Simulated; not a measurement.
Theory: DFT PBE, scalar-relativistic, plane waves, PAW. All cells share a 420 eV cutoff and Γ-centred k meshes spaced at most about 0.3 Å⁻¹ (about 0.25 or finer for metals, 2π included). No spin polarisation in the final relaxations.

These are static total energies at zero pressure. All come from trial cells, and lower structures may exist.

Question: These unrelaxed guesses for Mo5W are each relaxed within their symmetry. Order them by the energy at which they end, lowest first.
A.

```
Mo W
1.0
     2.93512    0.00000    0.00000
     0.00000    2.93512    0.00000
     0.00000    0.00000   12.45267
Mo W
5 1
Direct
  0.00000 0.00000 0.66667
  0.50000 0.50000 0.83333
  0.50000 0.50000 0.16667
  0.00000 0.00000 0.33333
  0.50000 0.50000 0.50000
  0.00000 0.00000 0.00000
```

B.

```
Mo W
1.0
     2.93512    0.00000    0.00000
    -1.46756    2.54189    0.00000
     0.00000    0.00000   14.37911
Mo W
5 1
Direct
  0.33333 0.66667 0.83333
  0.00000 0.00000 0.00000
  0.66667 0.33333 0.16667
  0.33333 0.66667 0.33333
  0.66667 0.33333 0.66667
  0.00000 0.00000 0.50000
```

Answer: A (ends in P4/mmm, 0 meV/atom), B (ends in P-3m1, 0.38 eV/atom).

These runs have no spin–orbit coupling, which can matter for W. Cells relaxed within their symmetry can be saddle points. Some structure types and database cells were kept out of the candidates from the start, so a known form may be missing.

Of two of the runs behind this (PBE cell relaxation; inputs of 6 atoms), the shorter took 3 min of wall time and the longer 4.2 min, on one thread of Intel Xeon at 2.5 GHz (Skylake/Cascade Lake). Launch command: `dft run input.yaml --threads 1 --pin off --max-ram 2560MiB --backend cpu --events-out ev --progress --plain --runs-dir out`. The hosts were shared, and the program was a development build.
